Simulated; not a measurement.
# What a trial cell of LiTi3 relaxes into

The calculation used DFT PBE, scalar-relativistic, plane waves, PAW. Cutoff 420 eV, Γ-centred k mesh, Gaussian smearing, no spin polarisation in the final step.

LiTi3 was placed on the ReO3 structure type (Pm-3m, No. 221), with Li in place of Re, Ti in place of O, at a guessed volume.

```yaml
crystal:
  lattice:
    - [4.12855, 0.00000, 0.00000]
    - [0.00000, 4.12855, 0.00000]
    - [0.00000, 0.00000, 4.12855]
  atoms:
    - { symbol: Li, position: [0.00000, 0.00000, 0.00000] }
    - { symbol: Ti, position: [0.50000, 0.00000, 0.00000] }
    - { symbol: Ti, position: [0.00000, 0.50000, 0.00000] }
    - { symbol: Ti, position: [0.00000, 0.00000, 0.50000] }
```

Steps on the 4×4×4 mesh (4 atoms). 7 of 7 steps are shown, and the free energy counts from the last. Trial steps that were taken back and renewals of the plane-wave basis can be among the rows.

```tsv
step	ΔF (meV/atom)	V (Å³/atom)	P (GPa)
1	219.7	17.59	16.55
2	55.5	19.91	6.93
3	5.4	22.00	1.12
4	3.7	22.45	0.07
5	0.3	22.45	0.47
6	0.0	22.65	0.06
7	0.0	22.65	0.06
```

A final relaxation ran on a 10×10×10 mesh. The relaxed crystal, Pm-3m (No. 221):

Space group Pm-3m (No. 221). a = 4.501 Å, b = 4.501 Å, c = 4.501 Å, α = 90.00°, β = 90.00°, γ = 90.00°
```
atom site symmetry x y z
  Li    1a m-3m  0.0000  0.0000  0.0000
  Ti    3d    4/mm.m  0.5000  0.0000  0.0000
```

| Item | Value |
| --- | --- |
| Volume per atom | 22.79 Å³ |
| Density | 2.74 g/cm³ |
| Energy over the elements | 1.74 eV/atom |
| Gap on the 10×10×10 mesh | 0 eV (a metal) |

The zero of energy is the elements' standard structures at the same level; no fitted shifts are applied.

The final run used a 10×10×10 mesh on its 4-atom cell and 0.10 eV smearing. For metals, differences of a few meV/atom aren't resolved.

Symmetry constrained the relaxation, so the result can be a saddle point.

Cost: 3 runs of about 0.62 core-minutes in all, on Arm Neoverse V2 (shared hosts).